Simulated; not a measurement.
The calculation used an electronic-structure code, DFT PBE, scalar-relativistic, plane waves, PAW. All cells share a 420 eV cutoff and Γ-centred k meshes spaced at most about 0.3 Å⁻¹ (about 0.25 or finer for metals, 2π included). No spin polarisation in the final relaxations.

All energies are static (0 K, no zero-point motion).

Two relaxed structures of CsSb:

A.

```
Cs Sb
1.0
     3.55730    0.00000    0.00000
     0.00000    3.55730    0.00000
     0.00000    0.00000    6.09644
Cs Sb
1 1
Direct
  0.50000 0.50000 0.50000
  0.00000 0.00000 0.00000
```

B.

```
Cs Sb
1.0
     3.67976    0.00000    0.00000
     0.00000    6.04146    0.00000
     0.00000    0.00000    7.76117
Cs Sb
2 2
Direct
  0.50000 0.50000 0.00000
  0.50000 0.50000 0.50000
  0.00000 0.00000 0.81267
  0.00000 0.00000 0.18733
```

Question: Which is lower in energy, and by how much?

Answer: B is lower, by 96 meV/atom. A has the CuAu (L1_0) type, space group P4/mmm (No. 123), 38.6 Å³/atom and no gap on its mesh; B has space group Pmmm (No. 47), 43.1 Å³/atom and no gap. B holds Sb–Sb pairs (shortest 2.91 Å); in A the shortest Sb–Sb distance is 3.56 Å. The lower one is the more open, so pressure narrows the difference. In A, Cs has 4 Cs at 3.56 Å and 8 Sb at 3.95 Å; Sb has 4 Sb at 3.56 Å and 8 Cs at 3.95 Å. In B, Cs on its first site has 4 Cs at 3.68–3.88 Å and 8 Sb at 3.82 Å; around Cs on its second site lie 4 Cs at 3.68–3.88 Å and 8 Sb at 4.29 Å; Sb has 1 Sb at 2.91 Å, 2 Sb at 3.68 Å, 4 Cs at 3.82 Å and 4 Cs at 4.29 Å. Both come from invented guesses. The part of the Crystallography Open Database at hand lists CsSb in space groups No. 14, 19; no cell shown has one of them.

Spin–orbit coupling, which can matter for Sb, is left out. Cells relaxed within their symmetry can be saddle points. The Pmmm cell of CsSb came from shaking the P4/mmm one.

Of two of the runs behind this (PBE cell relaxation; inputs of 2 to 4 atoms), the shorter took 42 s of wall time and the longer 2.4 min, on one thread of AMD EPYC 9R14 (Zen 4). Launch command: `dft run input.yaml --threads 1 --pin off --max-ram 2048MiB --backend cpu --events-out ev --progress --plain --runs-dir out`. The hosts were shared, so the times are rough. The program was a development build.
